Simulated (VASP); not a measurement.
Crystal: SiBBr.

```
CELL_PARAMETERS angstrom
1.77029 1.02208 4.31703
-1.77029 1.02208 4.31703
0.00000 -2.04416 4.31703
ATOMIC_POSITIONS crystal
Si 0.00000 0.00000 0.00000
B 0.51631 0.51631 0.51631
Br 0.77927 0.77927 0.77927
```

The cell was built by a generator and needn't be a form met in nature.

```yaml
Program: VASP 6.6.1
Task: relaxation of cell and atoms
Functional: PBE
Potentials_or_basis: VASP PAW PBE potentials, release 64 (Si, B, Br)
Cutoff: 600 eV
k_mesh: 6 × 6 × 6
Occupations: gaussian, width 0.1 eV
Spin: no spin polarisation
```

At the start: pressure 15.0 GPa; volume 15.62 Å³/atom.

Task: How do energy, volume and symmetry change on relaxing?

Result: Over 20 steps the energy falls by 1872.5 meV/atom and the volume is 18.18 Å³/atom (+16.3 %); space group R3m (No. 160, to 0.05 Å).

The path:
```tsv
step	energy change (eV)	largest force (eV/Å)	pressure (GPa)	volume (Å³)
1	0.0000	2.6951	14.96	46.87
2	-0.9630	1.8444	-0.75	57.45
3	-1.0588	1.6309	-4.15	62.52
4	-1.5700	2.0915	-5.78	60.31
5	-2.7076	2.3046	-7.36	55.83
6	-3.4222	0.5276	21.11	46.55
7	-3.6991	2.0747	-0.17	50.98
8	-3.7697	1.6798	5.10	49.54
9	-3.9761	1.4289	8.36	49.42
10	-4.3700	0.8647	16.75	49.05
11	-4.7436	0.5570	11.73	48.31
12	-4.8645	3.0409	0.71	52.94
13	-4.9796	1.9511	3.72	51.01
14	-5.2632	1.5299	2.39	52.15
15	-5.6088	0.1616	-1.33	55.47
16	-5.6115	0.1857	-1.03	55.19
17	-5.6160	0.1107	-0.02	54.48
18	-5.6161	0.1063	0.21	54.32
19	-5.6169	0.0765	0.10	54.39
20	-5.6175	0.0353	-0.07	54.53
```

Final structure:
```yaml
crystal:
  lattice:
    - [1.75670, 1.01423, 5.10079]
    - [-1.75670, 1.01423, 5.10079]
    - [0.00000, -2.02846, 5.10079]
  atoms:
    - { symbol: Si, position: [0.92489, 0.92489, 0.92489] }
    - { symbol: B, position: [0.60977, 0.60977, 0.60977] }
    - { symbol: Br, position: [0.76093, 0.76093, 0.76093] }
```

Caveat: the volume moved by over 15 % at a fixed basis, so the end points are rough.

The PBE cell relaxation behind this (3 atoms in its input) took 10 min of wall time on one MPI rank of Intel Xeon Platinum 8375C (Ice Lake). Command: `mpirun -np 1 vasp_std > vasp.out`. The host was shared with other jobs, which can slow a run.
